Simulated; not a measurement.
A free-standing Janus 1T monolayer of SnClI at its r2SCAN geometry, run in a PAW code at 2 levels of theory. No spin polarisation and no zero-point or thermal motion; the cell was built from a prototype and may be hypothetical.

The LDA input:
```yaml
crystal:
  lattice:
    - [4.400680652, 0.0, 0.0]
    - [-2.200340326, 3.8111012386, 0.0]
    - [0.0, 0.0, 29.9973608176]
  atoms:
    - { symbol: Sn, position: [0.0, 0.0, 0.3063322589] }
    - { symbol: Cl, position: [0.3333333333, 0.6666666667, 0.3517199418] }
    - { symbol: I, position: [0.6666666667, 0.3333333333, 0.2420269818] }
  periodic: [true, true, false]
kpoints:
  mp_grid: { grid: [6, 6, 1] }
  band_path:
    path:
      - [0.0, 0.0, 0.0]
      - [0.5, 0.0, 0.0]
      - [0.3333333333, 0.3333333333, 0.0]
      - [0.05, 0.0, 0.0]
    npoints: 1
hamiltonian:
  xc: lda
scf:
  occupations: { method: fixed }
  n_extra_bands: 4
output:
  forces: true
  stress: true
  eigenvalues: true
```

Main results, then, where recorded, the levels near the gap in eV from the Fermi energy (columns number the bands from 0), one row a point of the path (Γ, M, K, Γ–M (0.10)):
```
Crystal: 3 atoms, lattice volume = 503.099 Å³
Symmetry: 6 space group operations
Space group: P3m1 (ITA 156)
```
```
Basis set: ecut = 420 eV, 9899 PW (Γ)
k-points: 7 of 36 (time reversal used)
SCF 1 converged in 8 iterations: F = -14281.350627 eV  dr2 = 2.59e-8
Free energy (F): -14281.350627 eV
Fermi energy:    -6.624203 eV
--- Forces (eV/Å), atoms counted from 1 ---
  atom   1  Sn      0.00000      0.00000    -0.01443
  atom   2  Cl      0.00000      0.00000    -0.28983
  atom   3  I       0.00000      0.00000      0.30430
--- 2D stress c σ (N/m, compression-positive) ---
       -1.473124       0.000000       0.000000
        0.000000      -1.473124       0.000000
        0.000000       0.000000       0.000000
  P = ½ c Tr σ = -1.4731 N/m
```
```tsv
band_14	band_15	band_16	band_17	band_18	band_19	band_20	band_21
-2.180	-1.549	-0.626	-0.626	-0.532	2.256	3.491	3.491
-2.688	-2.211	-1.293	-1.023	-0.501	3.061	4.265	4.323
-2.911	-2.649	-1.487	-1.226	0.000	3.717	4.234	4.274
-2.194	-1.541	-0.776	-0.637	-0.424	2.335	3.464	3.518
```

The LDA gap is indirect, 2.26 eV (K to Γ), below the direct gap of 2.76 eV at Γ–M (0.10 of the way from Γ).

PBE0. Against the first input these blocks differ (the band path and keys that only write files left aside):
```yaml
hamiltonian:
  xc: pbe0
```

```
Basis set: ecut = 420 eV, 9899 PW (Γ)
k-points: 7 of 36 (time reversal used)
SCF 1 stopped early in 4 iterations: F = -14618.871812 eV  dr2 = 6.81e-5
Exchange kernel: α = 0.2500, full range, Wigner–Seitz truncation, v(0) = 23650.8803 eV·Å³, q-mesh 6×6×1
SCF 2 stopped early in 8 iterations: F = -14626.759686 eV  dr2 = 1.05e-6
hybrid outer 1: dexx = +1.124e-2 eV, tail = 5.90e-5 eV
SCF 3 converged in 5 iterations: F = -14626.759375 eV  dr2 = 4.26e-10
hybrid outer 2: dexx = +6.653e-7 eV, tail = 1.47e-8 eV, Δε = 3.51e-3 eV, ΔF = 1.61e-2 eV/Å
SCF 4 converged in 2 iterations: F = -14626.759375 eV  dr2 = 1.00e-10
hybrid outer 3: dexx = +2.711e-10 eV, tail = 2.41e-10 eV, Δε = 3.26e-5 eV, ΔF = 1.96e-4 eV/Å
Free energy (F): -14626.759375 eV
Fermi energy:    -7.268556 eV
--- Forces (eV/Å), atoms counted from 1 ---
  atom   1  Sn      0.00000      0.00000    -0.00676
  atom   2  Cl      0.00000      0.00000    -0.02170
  atom   3  I       0.00000      0.00000      0.02836
--- 2D stress c σ (N/m, compression-positive) ---
        0.063521       0.000000       0.000000
        0.000000       0.063521       0.000000
        0.000000       0.000000       0.000000
  P = ½ c Tr σ = 0.0635 N/m
```
```tsv
band_14	band_15	band_16	band_17	band_18	band_19	band_20	band_21
-2.739	-2.016	-0.819	-0.819	-0.502	3.820	5.062	5.062
-3.243	-2.699	-1.613	-1.282	-0.525	4.633	5.882	5.940
-3.440	-3.094	-1.869	-1.521	0.000	5.286	5.871	5.934
-2.753	-2.006	-0.954	-0.833	-0.413	3.895	5.034	5.090
```

The PBE0 gap is indirect, 3.82 eV (K to Γ), below the direct gap of 4.31 eV at Γ–M (0.10 of the way from Γ). The mean stress, +0.1 N/m, is small, and the program warns that its thresholds are loose for a hybrid's stress.

Totals of different functionals can't be compared.

Spin-orbit coupling is left out, which matters wherever the heavy atoms make up the band edges.

The meshes of the hybrids are coarse, so their gaps aren't converged to the digits shown.

For some runs the program warns that the potential is rough where the density is thin, which bears on empty states near the vacuum.

Wall time of the runs with 3 atoms in the input: LDA single point, 3.2 s; PBE band structure, 6.2 s; r2SCAN relaxation, 37 s; PBE relaxation, 66 s; PBE0 single point, 3.6 min. They ran on 4 threads of Arm Neoverse V2. Launch command: `dft run input.yaml --threads 4 --pin off --max-ram 5529MiB --backend cpu --events-out ev --progress --plain --runs-dir out`. The times give a sense of scale, and aren't a controlled comparison. The hosts were shared, so the times are rough. The program was a development build.
